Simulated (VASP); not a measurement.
The system is SnF3.

```
Sn F
1.0
     2.70000    1.55885    4.75000
    -2.70000    1.55885    4.75000
     0.00000   -3.11769    4.75000
Sn F
2 6
Direct
  0.50000 0.50000 0.50000
  0.00000 0.00000 0.00000
  0.64000 0.26000 0.83000
  0.36000 0.74000 0.17000
  0.83000 0.64000 0.26000
  0.17000 0.36000 0.74000
  0.26000 0.83000 0.64000
  0.74000 0.17000 0.36000
```

The cell was built by a generator and needn't be a form met in nature.

* Program: VASP 6.6.1
* Task: relaxation of cell and atoms
* Functional: PBE
* Potentials or basis: VASP PAW PBE potentials, release 64 (Sn_d, F)
* Cutoff: 520 eV
* k mesh: 4 × 4 × 4
* Occupations: gaussian, width 0.15 eV
* Spin: no spin polarisation

At the start: pressure 28.2 GPa; volume 14.99 Å³/atom.

Q: How do energy, volume and symmetry change on relaxing?

A: Over 12 steps the energy falls by 276.2 meV/atom and the volume is 18.55 Å³/atom (+23.7 %); space group R-3 (No. 148, to 0.05 Å).

The path:
```tsv
step	energy change (eV)	largest force (eV/Å)	pressure (GPa)	volume (Å³)
1	0.0000	1.2774	28.21	119.95
2	-0.5660	1.4890	-13.81	171.87
3	-1.9686	0.9456	-0.13	145.15
4	-1.9696	0.9295	0.32	144.61
5	-2.1452	0.4869	0.07	146.77
6	-2.1959	0.0993	0.20	148.67
7	-2.1959	0.0949	0.06	148.59
8	-2.1985	0.0842	-0.16	148.75
9	-2.2026	0.0832	-0.83	149.25
10	-2.2035	0.0795	-0.75	149.16
11	-2.2058	0.0735	-0.57	148.92
12	-2.2098	0.0603	-0.39	148.42
```

Final structure:
```
Sn F
1.0
     2.88352    1.66480    5.15309
    -2.88352    1.66480    5.15309
     0.00000   -3.32960    5.15309
Sn F
2 6
Direct
  0.50000 0.50000 0.50000
  0.00000 0.00000 0.00000
  0.62090 0.27221 0.83339
  0.37910 0.72779 0.16661
  0.83339 0.62090 0.27221
  0.16661 0.37910 0.72779
  0.27221 0.83339 0.62090
  0.72779 0.16661 0.37910
```

Caveat: the volume moved by over 15 % at a fixed basis, so the end points are rough.

Run time: the PBE cell relaxation behind this (8 atoms in its input) needed 2 min of wall time on one MPI rank of Intel Xeon 6975P-C (Granite Rapids). The command was `mpirun -np 1 vasp_std > vasp.out`. The host was shared with other jobs, which can slow a run.
